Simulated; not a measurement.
Theory: DFT PBE, scalar-relativistic, plane waves, PAW, and for the lanthanide a 4f-in-core norm-conserving potential. Settings: cutoff 770 eV, Γ-centred meshes spaced at most about 0.3 Å⁻¹, and about 0.25 Å⁻¹ or finer for metals (2π included), Gaussian smearing. No spin polarisation.

The zero of energy is the elements' standard structures at the same level; no fitted shifts are applied.

Temperature and zero-point effects are left out. Larger cells and other orderings weren't all tried, so the list isn't exhaustive. The reference form of Se is held partly by dispersion forces, which this level lacks.

A search for Er4Se gave 4 distinct relaxed structures. Coordination counts Er atoms around Se (those within 1.25 times the shortest such distance or 1.15 times the sum of covalent radii, 1.27 where that leaves under three; a plus sign parts nearer from farther groups; the shortest distance is added where it exceeds 1.18 times the sum of covalent radii). Cells relaxed within their symmetry can be saddle points.

**Question.** What is the best candidate for Er4Se?

**Answer.** The one with space group P4/mmm (No. 123), reached from: random cell. It has a = 3.504 Å, c = 11.823 Å, 29.0 Å³/atom, no gap on the mesh. Around Er on its first site lie 9 Er at 3.41–3.50 Å; around Er on its second site lie 4 Se at 3.04 Å and 9 Er at 3.48–3.53 Å; around Se lie 8 Er at 3.04 Å and 4 Se at 3.50 Å. Its energy over the elements is −0.42 eV/atom. Whether it is stable depends on the other phases of the system, which aren't compared here. An observed structure of this formula, if there is one, may be missing.

```
Er Se
1.0
     3.50394    0.00000    0.00000
     0.00000    3.50394    0.00000
     0.00000    0.00000   11.82304
Er Se
4 1
Direct
  0.50000 0.50000 0.64438
  0.50000 0.50000 0.35562
  0.00000 0.00000 0.14917
  0.00000 0.00000 0.85083
  0.50000 0.50000 0.00000
```

**Question.** How much higher is the Pm-3m structure with 33.6 Å³/atom and coordination Se 12+8 from 3.9 Å (reached from: Mn4N type (Pm-3m))?

**Answer.** 1.19 eV/atom. It has no gap on its mesh.

**Question.** How much higher is the Im-3m structure with 30.3 Å³/atom and coordination Se 8 (reached from: Hg4Pt type (Im-3m))?

**Answer.** 0.31 eV/atom. It has no gap on its mesh.

Some structure types and database cells were kept out of the candidates from the start, so a known form may be missing.

The lanthanide is trivalent by construction, without f bands, f moments or other valences. The reference runs of the other elements, and any phases without the lanthanide, used 420 eV, which shifts energies against them by under 10 meV/atom. The lanthanide's reference is the lowest of its hcp, dhcp and fcc cells.
